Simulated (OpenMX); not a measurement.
NbC:

```xyz
2
Lattice="2.7900 0.0000 0.0000 0.0000 2.7900 0.0000 0.0000 0.0000 2.7900" Properties=species:S:1:pos:R:3 pbc="T T T"
Nb    0.0000    0.0000    0.0000
C     1.3950    1.3950    1.3950
```

The cell was built by a generator and needn't be a form met in nature.

Base run:

```yaml
Program: OpenMX 3.8.5
Functional: PBE
Dispersion: D4
Potentials_or_basis: OpenMX 2013 PBE set, Nb7.0-s3p2d2, C6.0-s2p2d1, grid cutoff 400 Ry
k_mesh: 7 × 7 × 7
Occupations: fermi-dirac, width 0.05 eV
Spin: no spin polarisation
```

Its results: band gap on the k mesh none (metal or under the smearing width); pressure -1.0 GPa.

The run is repeated on the same cell with these changes: dispersion from D4 to none. What comes out?

Band gap on the k mesh none (metal or under the smearing width); pressure 4.0 GPa.

Dispersion adds attraction, which lowers the pressure at fixed volume and, as a term added to the energy, leaves the levels alone.

Caveats: the basis of atomic orbitals isn't converged, which shifts pressures, moduli and gaps; pairwise dispersion overbinds metals, which lowers pressure and volume (some runs).

Wall times with 2 atoms in the input: PBE single point, 82 s; PBE+D4 single point, 85 s. They ran on one thread of Arm Neoverse V2. The times give a sense of scale, and aren't a controlled comparison. The hosts were shared with other jobs.
